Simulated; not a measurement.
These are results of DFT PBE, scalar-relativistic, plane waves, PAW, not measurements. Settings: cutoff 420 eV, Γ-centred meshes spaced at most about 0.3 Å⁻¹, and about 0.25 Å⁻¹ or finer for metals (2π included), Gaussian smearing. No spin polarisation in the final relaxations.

All energies are static (0 K, no zero-point motion).

Compare these two cells of Y2Cl3, each relaxed at this level.

A. Space group P6_3/mmc (No. 194), hexagonal, a = 3.573 Å, c = 23.145 Å. Y has 3 Cl at 2.73 Å and 3 Cl at 2.89 Å; Cl on a site of symmetry -6m2 has 6 Y at 2.89 Å; Cl on a site of symmetry 3m is surrounded by 3 Y at 2.73 Å.

B. Space group I4/mmm (No. 139), tetragonal, a = 3.445 Å, c = 20.621 Å. Y is surrounded by 4 Cl at 2.83 Å, 4 Cl at 3.03 Å and 5 Y at 3.44–3.59 Å; Cl on a site of symmetry 4/mmm is surrounded by 8 Y at 3.03 Å, 2 Cl at 3.24 Å and 4 Cl at 3.44 Å; Cl on a site of symmetry 4mm has 4 Y at 2.83 Å, 1 Cl at 3.24 Å and 4 Cl at 3.44 Å.

Problem. Which form is favoured at zero pressure, and by what margin per atom?

Solution. A is lower, by 125 meV/atom. A has space group P6_3/mmc (No. 194), 25.6 Å³/atom and no gap on its mesh; B has space group I4/mmm (No. 139), 24.5 Å³/atom and no gap. Counting Cl atoms around Y (those within 1.25 times the shortest such distance or 1.15 times the sum of covalent radii), A has Y 6 and B has Y 8. Both come from invented guesses.

No dispersion correction is applied, so the spacing and binding between layers, chains or molecules are poorly described (P6_3/mmc, I4/mmm), and this can change margins and order among such cells. In I4/mmm an odd number of electrons in the primitive cell allows no gap without spin; a larger cell or a magnetic state could open one. A magnetic state wasn't ruled out in cells without spin, among them I4/mmm. Cells relaxed within their symmetry can be saddle points.

Run times: of two of the runs behind this (PBE cell relaxation; inputs of 5 to 10 atoms), the shorter took 3 min of wall time and the longer 6 min, on one thread of Intel Xeon Platinum 8488C (Sapphire Rapids). Launch command: `dft run input.yaml --threads 1 --pin off --max-ram 2560MiB --backend cpu --events-out ev --progress --plain --runs-dir out`. The hosts were shared with other jobs. The program was a development build.
